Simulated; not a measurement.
## P started on an O site next to an O vacancy in α-quartz SiO2, 71 atoms, charge +2

All numbers come from an electronic-structure code (PAW, plane waves, no spin–orbit coupling) at the single k point (¼, ¼, ¼) without its symmetry partners. The atoms were relaxed with PBEsol in a fixed cell; other functionals are single points on those atoms unless said otherwise. The valence top and gap of the host come from its small cell on a dense mesh, with the band extrema sought between the mesh points, lined up by the mean potential, PBEsol gap 5.72 eV, HSE06 gap 7.67 eV. The charge correction uses an assumed dielectric constant of 4.5.

Cell: a = 9.902 Å, b = 9.902 Å, c = 10.886 Å, α = 90.00°, β = 90.00°, γ = 120.00°.

Nearest atoms after relaxation, from the placed atom (for vacancies from the middle of the vacant sites): O at 1.75 Å, Si at 2.33 Å, Si at 2.36 Å, O at 2.80 Å, O at 2.97 Å, O at 2.97 Å, Si at 2.99 Å, O at 3.02 Å.

Chemical potentials μ are those of reference phases of the elements at zero temperature by the same functional (the usual solids, diamond for C, grey Sn, and the molecules H2, N2, O2, F2, Cl2, Br2 and S8).

```
functional  E(defect) − E(host) − Σ nμ + q·E_VBM (eV)  monopole (eV)  alignment (eV)  formation energy at E_F = VBM (eV)  moment (μB)                            wall time, shared host
    PBEsol                                       7.76           1.86           -0.08                                9.54          1.0  8.2 min on 7 threads of Neoverse-V2 (relaxation)
     HSE06                                       5.88           1.86           -0.04                                7.70          1.0               8.9 min on 7 threads of Neoverse-V2
```

HSE06 one-electron levels near the gap (the ten most localised at most), from the host's valence top, not corrected for the charge's images:

```csv
level (eV),spin,filling,atoms sharing it,element of the atom with most weight
0.23,up,1.00,13.1,O
0.23,down,1.00,13.5,O
0.89,up,1.00,3.9,P
1.11,up,1.00,7.7,P
1.15,down,1.00,9.3,P
3.81,down,0.00,2.3,P
5.42,up,0.00,4.1,P
5.81,down,0.00,4.3,P
7.31,up,0.00,6.5,Si
7.50,down,0.00,6.7,Si
```

PBEsol tends to spread a hole over several anions where a hybrid would trap it on one, and single points on PBEsol atoms lack that distortion.

All elements are taken at their own reference at once; growth conditions shift these energies, within the limits that competing phases set.

One k point and a cell of this size can leave errors of several tenths of an eV in such numbers.
